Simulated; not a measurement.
Computed with an electronic-structure code, not measured. Plane-wave DFT: an element X is put into a periodic supercell of the crystal below and the atoms relax. X is one of the candidates, and is told by the neutral defect's formation energy over the elements (uncorrected), its moments where the run had spin, and its relaxed neighbours, eight at most.

```
cell
1.0
     8.3528    0.0000    0.0000
     0.0000    3.9628    0.0000
     0.0000    0.0000    5.9857
La Si
4 4
Direct
  0.8205 0.2500 0.1129
  0.3205 0.2500 0.3871
  0.1795 0.7500 0.8871
  0.6795 0.7500 0.6129
  0.9667 0.2500 0.6168
  0.4667 0.2500 0.8832
  0.0333 0.7500 0.3832
  0.5333 0.7500 0.1168
```

| quantity | value |
| --- | --- |
| host atoms in supercell | 32 |
| functional | PBEsol |
| wave cutoff | 420 eV |
| k mesh | 3, 3, 3 |
| k shift | 0, 0, 0 mesh steps |
| gaussian smearing | 0.05 eV |
| start displacement | 0.05 angstrom |
| electrons started on | no chosen atoms |
| candidate elements | Ca, Sc, Y, Gd, Yb, Lu |
| found formation energy | 2.523 eV |
| found largest move from host sites | 0.247 angstrom |

```csv
supercell vector,supercell times a (host cell vectors),supercell times b (host cell vectors),supercell times c (host cell vectors)
A,0,2,1
B,0,-2,1
C,1,0,-1
```

| change element | change kind | change place a (host cell vectors) | change place b (host cell vectors) | change place c (host cell vectors) |
| --- | --- | --- | --- | --- |
| X | on Si | 0.9667 | -0.75 | -0.3832 |

```json
{"found neighbour element": "Si", "found neighbour distance (angstrom)": "2.739"}
{"found neighbour element": "Si", "found neighbour distance (angstrom)": "2.739"}
```

Question: Which element is X?

Answer: Lu.

Caveats: one random start near the defect, so other minima are possible; the supercell is small.

Wall times: PBEsol single point (32 atoms), 9.1 s; PBEsol cell relaxation (2 runs, 8 atoms), 20 to 52 s each; PBEsol relaxation (32 atoms), 4 min. They ran on 8 threads of Intel Xeon Platinum 8488C (Sapphire Rapids). Launch command: `dft run input.yaml --threads 8 --pin off --max-ram 14336MiB --backend cpu --events-out ev --progress --plain --runs-dir out`. The times give a sense of scale, and aren't a controlled comparison. The machines were shared, so the times are rough. The program was a development build.
